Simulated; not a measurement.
# Trial structures of Rb3NbTe4

Rb3NbTe4 was placed in 6 structures, borrowed from other compounds or built from prototypes, and relaxed with PBEsol and then r2SCAN+rVV10 in a PAW code, symmetry kept. Energies are static, from a final single point; gaps are the least over its mesh and special points. No spin polarisation and no zero-point or thermal terms; whether a cell exists isn't addressed.

```csv
start,ends in,volume (Å³/atom),"energy, r2SCAN+rVV10 (meV/atom)","gap, r2SCAN+rVV10 (eV)",shaken (PBEsol)
Ca3CdO4 type (No. 65),Cmmm,37.73,47,0.39,returns (8 atoms)
Mg3ZnO4 type (No. 166),R-3m,34.67,183,metal,falls 5 meV
Ca3MnO4 type (No. 12),C2/m,36.58,0,0.49,returns (8 atoms)
Li3SbS4 type (No. 121),I-42m,55.26,32,1.73,falls 102 meV
Mg3NiO4 type (No. 221),Pm-3m,35.70,728,metal,falls 769 meV
Sr3PbS4 type (No. 47),Pmmm,38.00,182,metal,falls 165 meV
```
Energies count from the lowest cell; the last column tells what a randomly displaced small cell does when relaxed without symmetry, which tests only the distortions that fit it.

Of the symmetric cells the lowest is the one started from Ca3MnO4 type (No. 12), which ends in C2/m (No. 12), 32 meV an atom below the next (Li3SbS4 type (No. 121)). With PBEsol alone and the shaken cells counted, the lowest of the cells computed is the shaken one from Mg3NiO4 type (No. 221) (R3m), about 70 meV an atom below the lowest symmetric cell, that from Ca3MnO4 type (No. 12). Other structures, not tried here, could lie lower.

The cells shaken are PBEsol's, whose volumes can differ from those tabled by ten per cent. The falls are PBEsol's, in meV an atom on the shaken cell's own mesh; a cell that falls isn't a minimum, and its place in the table may change once it distorts.

The cells in order of energy (the first three):
- Ca3MnO4 type (No. 12): C2/m, 36.58 Å³ an atom. Around Rb lie 6 Te at 3.52–3.54 Å; around Rb lie 6 Te at 3.57–3.73 Å; around Nb lie 6 Te at 2.80–2.85 Å; around Te lie 2 Nb at 2.85 Å and 4 Rb at 3.52–3.71 Å; around Te lie 1 Nb at 2.80 Å and 5 Rb at 3.54–3.73 Å.
- Li3SbS4 type (No. 121): I-42m, 55.26 Å³ an atom. Rb is surrounded by 4 Te at 3.66 Å; Rb is surrounded by 4 Te at 3.56 Å; Nb is surrounded by 4 Te at 2.61 Å; Te is surrounded by 1 Nb at 2.61 Å and 3 Rb at 3.56–3.66 Å.
- Ca3CdO4 type (No. 65): Cmmm, 37.73 Å³ an atom. Around Rb lie 6 Te at 3.93–4.04 Å and 2 Rb at 4.06 Å; around Rb lie 6 Te at 3.45–3.47 Å and 2 Rb at 4.06 Å; around Nb lie 6 Te at 2.80–2.87 Å; around Te lie 1 Nb at 2.80 Å and 5 Rb at 3.47–3.93 Å; around Te lie 2 Nb at 2.87 Å and 4 Rb at 3.45–4.04 Å.

The lowest symmetric cell:
```
CELL_PARAMETERS angstrom
8.59804 -2.02332 -0.55742
8.59804 2.02332 -0.55742
-2.11434 0.00000 8.54859
ATOMIC_POSITIONS crystal
Rb 0.50000 0.50000 0.50000
Rb 0.77221 0.77221 0.26049
Rb 0.22779 0.22779 0.73951
Nb 0.00000 0.00000 0.00000
Te 0.40453 0.40453 0.08610
Te 0.59547 0.59547 0.91390
Te 0.11037 0.11037 0.30757
Te 0.88963 0.88963 0.69243
```

No spin-orbit coupling is included; it can move band edges with weight on the heavy atoms by tenths of an eV.

Wall times with 8 atoms in the input: r2SCAN+rVV10 single point (6 runs), 15 to 57 s each; PBEsol relaxation (12 runs), 15 s to 13 min each; r2SCAN+rVV10 relaxation (6 runs), 41 s to 3 min each. They ran on 4 threads of various Arm Neoverse and Intel Xeon processors. Launch command: `dft run input.yaml --threads 4 --pin off --max-ram 4608MiB --backend cpu --events-out ev --progress --plain --runs-dir out`. This isn't a like-for-like benchmark. The hosts were shared with other jobs. The program was a development build.
